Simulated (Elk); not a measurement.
## A metal with nuclear charge 39.19 (Y–Zr)

In a virtual crystal each site holds one averaged atom with a fractional nuclear charge, a model of a random alloy or of doping without local disorder.

Elk 11.2.3 (with local patches), all-electron APW+lo, PBE, scalar-relativistic bands, R·Kmax = 7.5, lmax = 8, energies extrapolated to zero smearing, Fermi–Dirac smearing of 0.082 eV, spheres of 2.60 bohr, meshes bcc 14×14×14, fcc 13×13×13, hcp 13×13×7; all structures at 31.13 Å³/atom, hcp at c/a = 1.62. For eight real non-magnetic metals such differences agreed with a second LAPW code within 2 meV/atom on the same meshes, but the meshes themselves leave up to 10 meV/atom. N(EF) comes from the interpolated density of states. The volume was set, not relaxed.

Task: Which structure is lowest at this volume?

Result: hcp, 23 meV/atom below fcc:

```json
{"structure": "bcc", "E − E(bcc, no spin) (meV/atom)": "0.0", "N(EF), interpolated DOS (states/eV/atom)": "2.57"}
{"structure": "fcc", "E − E(bcc, no spin) (meV/atom)": "-124.1", "N(EF), interpolated DOS (states/eV/atom)": "1.65"}
{"structure": "hcp", "E − E(bcc, no spin) (meV/atom)": "-147.5", "N(EF), interpolated DOS (states/eV/atom)": "1.88"}
```

Time and hardware: 3 timed runs behind this took 11 to 25 s of wall time each, on one thread of Arm Neoverse V1. Launch command: `OMP_NUM_THREADS=1 elk`. The hosts were shared with other jobs.
